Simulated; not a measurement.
Input

```yaml
crystal:
  lattice:
    - [3.5576429664, 0.0, 0.0]
    - [-1.7788214832, 3.0810091865, 0.0]
    - [0.0, 0.0, 11.6481536503]
  atoms:
    - { symbol: Pr, position: [0.0, 1.0, 1.0], spin: 2.516 }
    - { symbol: Pr, position: [0.0, 1.0, 0.5], spin: 2.516 }
    - { symbol: Pr, position: [0.3333333333, 0.6666666667, 0.75], spin: 2.5 }
    - { symbol: Pr, position: [0.6666666667, 0.3333333333, 0.25], spin: 2.5 }
hamiltonian:
  xc: rpbe
  pseudopotentials:
    kind: paw
    paw:
      Pr: "pseudopotentials/Pr.paw"
basis:
  ecutwfc: 420
  fft_grid_basis: typed
kpoints:
  mp_grid: { grid: [13, 13, 4], shift: [0, 0, 0] }
magnetization:
  spin_polarized: true
scf:
  occupations: { method: fermi_dirac, width: 0.05 }
output:
  stress: true
```

Output

```
band count auto-derived: 59 (N_el = 52.0; filled up to band 26; 38 by the electrons, moments and atoms)
Engine: dft, x86_64-unknown-linux-gnu
Pseudopotentials: kind: paw
Pseudopotential: Pr, paw, valence charge 13, recommended cutoff 420 eV (normal) 
Functional definition: RPBE
  parameter kappa = 0.804
  parameter beta = 0.06672455060314922
  exchange = rpbe_x(kappa = kappa, mu = beta*pi^2/3)
  correlation = pbe_c(beta = beta)
Crystal: 4 atoms, lattice volume = 127.677 Å³
Basis set: ecut = 420 eV, 2445 PW (Γ)
Bands: 59, of which v1, the nominal top of the filled ones, is band 26 counted from 1 (25 counted from 0)
Symmetry: 24 space group operations
Space group: P63/mmc (ITA 194), of the structure as read, at distance tolerance 5.0e-5 Å
Magnetic group: BNS 194.263 (UNI 1493), of the structure as read, at distance tolerance 5.0e-5 Å
k-points: 63 of 676
Non-local potential: Pr, projectors of the file, l = 0: 3, l = 1: 2, l = 2: 2, l = 3: 3
PAW form: soft (Blöchl's): semilocal exchange-correlation on the pseudo side does not see the compensation charge
PAW frozen core: Pr, regenerated for the run's functional, and the local potential with it (the file was generated under x = pbe(κ = 0.804, μ = 0.2195149727645171), c = pbe(β = 0.06672455060314922))
PAW one-centre angular grid: Pr, 590 points (default); XC on 64 Gauss nodes
Initial density: superposition of atomic densities (chi_scale 0.1, normalization cell)
Starting moments: Σ|m| = 10.032 μB on 4 of 4 sites
Initial wavefunctions: pseudopotential atomic-orbital guess
Functional: x = rpbe, c = pbe(β = 0.06672455060314922)
iter 1 solved again at ethr=1.34e-3 eV; its pass at ethr=3.10e-3 eV (dr2=6.94e-1 eV) is discarded
SCF iter   1: F=—  HF=-27775.788058 eV  |F-HF|=—  |Δ(HF+E_count)|=         —  Δρ=3.43e-2 (↑3.12e-2 ↓3.43e-2)  dr2=7.03e-1  dr2_m=1.10e0  M=9.330 μB ∫|m|=9.330 μB  β_m=0.30  ethr=1.34e-3  ⟨swp⟩=1.2  Hψ=33334  notcnv=0
Mixer restart at iter 1: flushing history
spin=Collinear: Kerker preconditioning applied to the charge; magnetization (m = ρ↑ − ρ↓) channel mixes plain (no charge-response kernel on spin).
SCF iter   2: F=—  HF=-27776.291924 eV  |F-HF|=—  |Δ(HF+E_count)|=   5.04e-1  Δρ=2.48e-2 (↑2.29e-2 ↓2.48e-2)  dr2=2.08e-1  dr2_m=6.22e-1  M=9.485 μB ∫|m|=9.485 μB  β_m=0.56  ethr=1.34e-3  ⟨swp⟩=2.0  Hψ=13415  notcnv=0
...
iter 1 solved again at ethr=1.25e-11 eV; its pass at ethr=3.10e-3 eV (dr2=6.51e-9 eV) is discarded
SCF iter   1: F=—  HF=-27777.548043 eV  |F-HF|=—  |Δ(HF+E_count)|=         —  Δρ=2.75e-6 (↑2.75e-6 ↓1.69e-6)  dr2=6.33e-9  dr2_m=2.46e-9  M=10.540 μB ∫|m|=10.540 μB  β_m=0.30  ethr=1.25e-11  ⟨swp⟩=3.5  Hψ=30076  notcnv=0
spin=Collinear: Kerker preconditioning applied to the charge; magnetization (m = ρ↑ − ρ↓) channel mixes plain (no charge-response kernel on spin).
SCF iter   2: F=—  HF=-27777.548043 eV  |F-HF|=—  |Δ(HF+E_count)|=   6.18e-9  Δρ=1.34e-5 (↑1.34e-5 ↓1.30e-6)  dr2=3.85e-7  dr2_m=5.54e-8  M=10.540 μB ∫|m|=10.540 μB  β_m=0.19  ethr=1.22e-11  ⟨swp⟩=4.9  Hψ=16526  notcnv=0  recentre
SCF iter   3: F=—  HF=-27777.548043 eV  |F-HF|=—  |Δ(HF+E_count)|=   2.88e-9  Δρ=8.45e-6 (↑8.45e-6 ↓1.41e-6)  dr2=1.21e-7  dr2_m=1.95e-8  M=10.540 μB ∫|m|=10.540 μB  β_m=0.15  ethr=1.22e-11  ⟨swp⟩=1.1  Hψ=7536  notcnv=0
SCF iter   4: F=-27777.548043 eV  HF=-27777.548043 eV  |F-HF|=1.66e-9  |Δ(HF+E_count)|=   7.45e-9  Δρ=2.20e-6 (↑2.20e-6 ↓7.07e-7)  dr2=4.42e-9  dr2_m=1.80e-9  M=10.540 μB ∫|m|=10.540 μB  ethr=1.22e-11  ⟨swp⟩=1.1  Hψ=18622  notcnv=0
SCF 3 converged in 4 iterations: F = -27777.548043 eV  dr2 = 4.42e-9
Symmetry: 2 space group operations
k-points: 189 of 676 (time reversal used)
iter 1 solved again at ethr=8.51e-12 eV; its pass at ethr=1.92e-6 eV (dr2=4.42e-9 eV) is discarded
SCF iter   1: F=—  HF=-27777.548043 eV  |F-HF|=—  |Δ(HF+E_count)|=         —  Δρ=2.20e-6 (↑2.20e-6 ↓7.08e-7)  dr2=4.42e-9  dr2_m=1.80e-9  M=10.540 μB ∫|m|=10.540 μB  ethr=8.51e-12  ⟨swp⟩=1.0  Hψ=100549  notcnv=0
spin=Collinear: Kerker preconditioning applied to the charge; magnetization (m = ρ↑ − ρ↓) channel mixes plain (no charge-response kernel on spin).
SCF iter   2: F=—  HF=-27777.552323 eV  |F-HF|=—  |Δ(HF+E_count)|=   4.28e-3  Δρ=2.70e-3 (↑2.70e-3 ↓3.52e-4)  dr2=1.05e-2  dr2_m=1.88e-3  M=10.509 μB ∫|m|=10.509 μB  ethr=1.92e-6  ⟨swp⟩=1.0  Hψ=83411  notcnv=0
SCF iter   3: F=—  HF=-27777.557227 eV  |F-HF|=—  |Δ(HF+E_count)|=   4.90e-3  Δρ=4.03e-3 (↑4.03e-3 ↓2.35e-4)  dr2=2.97e-2  dr2_m=4.76e-3  M=10.523 μB ∫|m|=10.523 μB  ethr=1.92e-6  ⟨swp⟩=1.0  Hψ=63987  notcnv=0
SCF iter   4: F=—  HF=-27777.602640 eV  |F-HF|=—  |Δ(HF+E_count)|=   4.54e-2  Δρ=4.38e-2 (↑4.38e-2 ↓5.57e-4)  dr2=3.96e0  dr2_m=5.51e-1  M=10.501 μB ∫|m|=10.501 μB  ethr=1.92e-6  ⟨swp⟩=1.0  Hψ=64914  notcnv=0
SCF iter   5: F=—  HF=-27777.565709 eV  |F-HF|=—  |Δ(HF+E_count)|=   3.69e-2  Δρ=2.74e-3 (↑2.74e-3 ↓2.98e-4)  dr2=1.39e-2  dr2_m=2.19e-3  M=10.493 μB ∫|m|=10.493 μB  ethr=1.92e-6  ⟨swp⟩=1.0  Hψ=64169  notcnv=0
SCF iter   6: F=—  HF=-27777.677838 eV  |F-HF|=—  |Δ(HF+E_count)|=   1.12e-1  Δρ=7.07e-2 (↑7.07e-2 ↓9.53e-4)  dr2=1.07e1  dr2_m=1.43e0  M=10.421 μB ∫|m|=10.421 μB  ethr=1.92e-6  ⟨swp⟩=1.0  Hψ=66252  notcnv=0
SCF iter   7: F=—  HF=-27777.573361 eV  |F-HF|=—  |Δ(HF+E_count)|=   1.04e-1  Δρ=3.95e-3 (↑3.95e-3 ↓5.14e-4)  dr2=8.58e-2  dr2_m=4.40e-3  M=10.438 μB ∫|m|=10.438 μB  ethr=1.92e-6  ⟨swp⟩=1.0  Hψ=65287  notcnv=0
SCF iter   8: F=—  HF=-27777.576141 eV  |F-HF|=—  |Δ(HF+E_count)|=   2.78e-3  Δρ=8.32e-3 (↑8.32e-3 ↓1.79e-4)  dr2=1.82e-1  dr2_m=1.98e-2  M=10.500 μB ∫|m|=10.500 μB  ethr=1.92e-6  ⟨swp⟩=1.0  Hψ=64346  notcnv=0
SCF iter   9: F=—  HF=-27777.581788 eV  |F-HF|=—  |Δ(HF+E_count)|=   5.65e-3  Δρ=5.25e-3 (↑5.25e-3 ↓2.15e-4)  dr2=7.70e-2  dr2_m=7.80e-3  M=10.470 μB ∫|m|=10.470 μB  ethr=1.92e-6  ⟨swp⟩=1.0  Hψ=63210  notcnv=0
SCF iter  10: F=—  HF=-27777.596430 eV  |F-HF|=—  |Δ(HF+E_count)|=   1.46e-2  Δρ=1.95e-2 (↑1.95e-2 ↓4.99e-4)  dr2=1.24e0  dr2_m=1.08e-1  M=10.418 μB ∫|m|=10.418 μB  ethr=1.92e-6  ⟨swp⟩=1.0  Hψ=64533  notcnv=0
SCF iter  11: F=—  HF=-27777.587540 eV  |F-HF|=—  |Δ(HF+E_count)|=   8.89e-3  Δρ=2.46e-3 (↑2.46e-3 ↓3.34e-4)  dr2=8.35e-3  dr2_m=1.79e-3  M=10.506 μB ∫|m|=10.506 μB  ethr=1.92e-6  ⟨swp⟩=1.0  Hψ=63486  notcnv=0
SCF iter  12: F=—  HF=-27777.593010 eV  |F-HF|=—  |Δ(HF+E_count)|=   5.47e-3  Δρ=7.39e-3 (↑7.39e-3 ↓3.34e-4)  dr2=2.30e-1  dr2_m=1.55e-2  M=10.402 μB ∫|m|=10.402 μB  ethr=1.92e-6  ⟨swp⟩=1.0  Hψ=64593  notcnv=0
SCF iter  13: F=—  HF=-27777.801145 eV  |F-HF|=—  |Δ(HF+E_count)|=   2.08e-1  Δρ=8.69e-2 (↑8.69e-2 ↓2.11e-3)  dr2=1.61e1  dr2_m=2.16e0  M=10.057 μB ∫|m|=10.057 μB  ethr=1.92e-6  ⟨swp⟩=1.0  Hψ=73977  notcnv=0
SCF iter  14: F=—  HF=-27777.606158 eV  |F-HF|=—  |Δ(HF+E_count)|=   1.95e-1  Δρ=1.41e-2 (↑1.41e-2 ↓4.65e-4)  dr2=6.82e-1  dr2_m=5.66e-2  M=10.315 μB ∫|m|=10.315 μB  ethr=1.92e-6  ⟨swp⟩=1.0  Hψ=66652  notcnv=0
```

The calculation hadn't finished when its time ran out.

Open f shells have many self-consistent states, so the state found may not be the lowest.

Timing: the RPBE equation of state behind this (4 atoms in its input) was stopped at its time limit after 14 min of wall time on 4 threads (processor not recorded). The program was a development build.
